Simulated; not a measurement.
# Sr8Hf8O24Be: the cost of one run

Method: density functional theory, PAW datasets, plane waves.

## Step 1: The system as built

41 atoms (8 Sr, 8 Hf, 24 O, 1 Be); a = 8.211 Å, b = 8.211 Å, c = 8.211 Å, α = 90.00°, β = 90.00°, γ = 90.00°. All atoms were shaken off their sites by about 0.02 Å along each axis. Defect site 1: (0.250, 0.250, 0.500).

Steps to follow: (2) PBEsol relaxation at the single k point (¼, ¼, ¼), on 8 threads of Arm Neoverse-N1; (3) HSE06 single point at the single k point (¼, ¼, ¼), on 8 threads of Arm Neoverse-N1; (4) r²SCAN single point at the single k point (¼, ¼, ¼), on 8 threads of Arm Neoverse-N1.

## Step 2: PBEsol relaxation in the fixed cell

File in.yaml:

```yaml
crystal:
  lattice:
    - [8.211132, 0.000000, 0.000000]
    - [0.000000, 8.211132, 0.000000]
    - [0.000000, 0.000000, 8.211132]
  atoms:
    - { symbol: Sr, position: [0.998151, 0.002925, 0.000984] }
    - { symbol: Sr, position: [0.998521, 0.000674, 0.501614] }
    - { symbol: Sr, position: [0.998755, 0.501652, 0.998219] }
    - { symbol: Sr, position: [0.997249, 0.502265, 0.497937] }
    - { symbol: Sr, position: [0.495806, 0.002728, 0.000245] }
    - { symbol: Sr, position: [0.500711, 0.001118, 0.499688] }
    - { symbol: Sr, position: [0.504561, 0.496836, 0.002965] }
    - { symbol: Sr, position: [0.501722, 0.500428, 0.501162] }
    - { symbol: Hf, position: [0.251459, 0.246804, 0.254123] }
    - { symbol: Hf, position: [0.253300, 0.252024, 0.751037] }
    - { symbol: Hf, position: [0.252489, 0.752418, 0.248603] }
    - { symbol: Hf, position: [0.248465, 0.749736, 0.750025] }
    - { symbol: Hf, position: [0.750827, 0.250003, 0.250000] }
    - { symbol: Hf, position: [0.747092, 0.250895, 0.751197] }
    - { symbol: Hf, position: [0.750544, 0.748914, 0.248625] }
    - { symbol: Hf, position: [0.752313, 0.753307, 0.747605] }
    - { symbol: O, position: [0.246631, 0.248218, 0.002353] }
    - { symbol: O, position: [0.173982, 0.172702, 0.502176] }
    - { symbol: O, position: [0.250391, 0.752632, 0.997716] }
    - { symbol: O, position: [0.247091, 0.750521, 0.500234] }
    - { symbol: O, position: [0.753889, 0.251298, 0.000329] }
    - { symbol: O, position: [0.747757, 0.251392, 0.496621] }
    - { symbol: O, position: [0.753236, 0.749352, 0.000699] }
    - { symbol: O, position: [0.749641, 0.745619, 0.498938] }
    - { symbol: O, position: [0.002103, 0.249241, 0.255491] }
    - { symbol: O, position: [0.000985, 0.253757, 0.747805] }
    - { symbol: O, position: [0.998983, 0.749187, 0.255548] }
    - { symbol: O, position: [0.000583, 0.747565, 0.745695] }
    - { symbol: O, position: [0.496263, 0.251032, 0.251551] }
    - { symbol: O, position: [0.500746, 0.252126, 0.748688] }
    - { symbol: O, position: [0.500545, 0.751882, 0.253184] }
    - { symbol: O, position: [0.497246, 0.747636, 0.749538] }
    - { symbol: O, position: [0.249466, 0.001446, 0.244546] }
    - { symbol: O, position: [0.250707, 0.000774, 0.750620] }
    - { symbol: O, position: [0.246899, 0.499275, 0.247735] }
    - { symbol: O, position: [0.250407, 0.500111, 0.749784] }
    - { symbol: O, position: [0.747161, 0.003220, 0.253417] }
    - { symbol: O, position: [0.748015, 0.999116, 0.750487] }
    - { symbol: O, position: [0.752884, 0.498670, 0.251368] }
    - { symbol: O, position: [0.746887, 0.504754, 0.753595] }
    - { symbol: Be, position: [0.327419, 0.324576, 0.498716] }
  symmetry: { detect: false }
kpoints:
  mp_grid: { grid: [1, 1, 1], shift: [0.25, 0.25, 0.25] }
hamiltonian:
  xc: pbesol
scf:
  occupations: { method: fermi_dirac, width: 0.01 }
relax:
  f_tol: 0.03
  max_steps: 80
  escape_saddle: false
  adjacent_minimum: "off"
output:
  forces: true
  eigenvalues: true
  populations: true
```

On the command line:

```bash
$ dft run in.yaml --threads 8 --pin off --max-ram 13300MiB --runs-dir r --events-out ev --progress --plain
```

What time and memory should one allow on 8 threads of Arm Neoverse-N1, shared host?

About 3.6 min, with a peak of 1.2 GiB.
